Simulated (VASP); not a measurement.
Crystal: ReSe2.

```
CELL_PARAMETERS angstrom
3.28650 -2.01469 0.00000
3.28650 2.01469 0.00000
-0.00324 0.00000 4.63466
ATOMIC_POSITIONS crystal
Re 0.00000 0.00000 0.00000
Se 0.68790 0.68790 0.28890
Se 0.31210 0.31210 0.71110
```

The cell comes from a database or a generator and needn't be the stable form of this composition.

Base run:

| Quantity | Value |
| --- | --- |
| Program | VASP 6.6.1 |
| Functional | PBE |
| Potentials or basis | VASP PAW PBE potentials, release 64 (Re, Se) |
| Cutoff | 520 eV |
| k mesh | 6 × 6 × 4 |
| Occupations | gaussian, width 0.05 eV |
| Spin | collinear spin, ferromagnetic start |
| Starting moments | [1.0, 0.0, 0.0] μB |

Its results: pressure -0.8 GPa; site moments Re +1.69; Se -0.03 μB; largest force 1.392 eV/Å.

Task: The run is repeated on the same cell with these changes: further incar settings from ALGO = Fast; EDIFF = 1e-07 to ALGO = Normal; EDIFF = 1e-06; NBANDS = 20; fixed moment from none to 3 μB. What comes out?

Result: Pressure 3.5 GPa; site moments Re +2.41; Se +0.11 μB; largest force 1.661 eV/Å.

Caveats: forces of over 1 eV/Å show positions far from the minimum, so gaps and moduli don't describe the material at rest; the moment is held away from its start (some runs); the total moment is fixed, so each spin has its own Fermi level (some runs).

Timing: of two timed runs behind this (PBE single point; inputs of 3 atoms), the shorter took 3.1 min of wall time and the longer 3.5 min, on one MPI rank of Intel Xeon Platinum 8259CL (Skylake/Cascade Lake). Launch command: `mpirun -np 1 vasp_std > vasp.out`. The hosts were shared, so the times are rough.
